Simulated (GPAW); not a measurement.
# AlCl in GPAW: the effect of functional

Crystal: AlCl.

```
CELL_PARAMETERS angstrom
0.00000 2.84863 2.84863
2.84863 0.00000 2.84863
2.84863 2.84863 0.00000
ATOMIC_POSITIONS crystal
Al 0.50000 0.50000 0.50000
Cl 0.00000 0.00000 0.00000
```

The cell was built by a generator and needn't be a form met in nature.

Alike in all runs:

```yaml
Program: GPAW 26.7.0
Task: dielectric tensor
Cutoff: 500 eV
Basis: pw
k_mesh: 7 × 7 × 7
Occupations: fermi-dirac, width 0.001 eV
Spin: no spin polarisation
```

```tsv
functional	potentials or basis	gap on the mesh (eV)	dielectric constant (mean)
RPBE	the program's PAW data sets (release 1.2.1) made for this functional	0.93	81.03
LDA	the program's PAW data sets (release 1.2.1) made for this functional	0.82	2874.64
AM05	PAW data sets generated in the run's folder for this functional	0.81	9715.34
PBEsol	PAW data sets generated in the run's folder for this functional	?	?
```

What does the run with functional PBEsol give?

gap on the mesh 0.77 eV; dielectric constant 69860.22 mean.

Caveats: the long-wavelength limit can be off by a per cent or two.

A k mesh can miss the band edges.

Runs at the PBE level aren't shown here.

Cost: 4 timed runs behind this (inputs of 2 atoms) took 3.1 to 3.3 min of wall time each, on one thread of Arm Neoverse V1. The hosts were shared with other jobs.
